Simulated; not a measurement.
Set up this calculation, as the native input.

```
Task                : single point
Functional          : PBE
Potentials or basis : built-in PAW
Cutoff              : 420 eV (not typed: the program's choice for these potentials)
k mesh              : 6 × 6 × 7
Occupations         : fermi-dirac, width 0.05 eV
Spin                : no spin polarisation
```

Crystal: MgTe2.

```
Mg Te
1.0
     4.68694   -0.09374    0.00000
    -0.09374    4.68694    0.00000
     0.00000    0.00000    4.17283
Mg Te
1 2
Cartesian
  2.2966 2.2966 2.0864
  -0.0469 2.3435 0.0000
  2.3435 -0.0469 0.0000
```

The cell was built by a generator and needn't be a form met in nature.

The cell isn't the ideal one: strained by -4 %.

These files were run (other wordings do the same):

input.yaml

```yaml
crystal:
  lattice:
    - [4.68694, -0.0937388, 0.0]
    - [-0.0937388, 4.68694, 0.0]
    - [0.0, 0.0, 4.17283]
  atoms:
    - { symbol: Mg, position: [0.5, 0.5, 0.5] }
    - { symbol: Te, position: [0.0, 0.5, 0.0] }
    - { symbol: Te, position: [0.5, 0.0, 0.0] }
hamiltonian:
  xc: pbe
  pseudopotentials: { kind: paw }
kpoints:
  mp_grid: { grid: [6, 6, 7] }
scf:
  occupations: { method: fermi_dirac, width: 0.05 }
output:
  forces: true
  stress: true
  eigenvalues: true
```

Potentials or basis: built-in PAW.

Run with:

```console
$ dft run input.yaml --threads 2 --pin off --max-ram 5632MiB --backend cpu --events-out ev --progress --plain --runs-dir out
```

Results of the run:

```yaml
Pressure: 0.0 GPa
Band_gap_on_the_k_mesh: none (metal or under the smearing width)
```

Run time: 3.1 s on 2 threads of Arm Neoverse V2, on a shared host, peak memory 0.39 GiB.
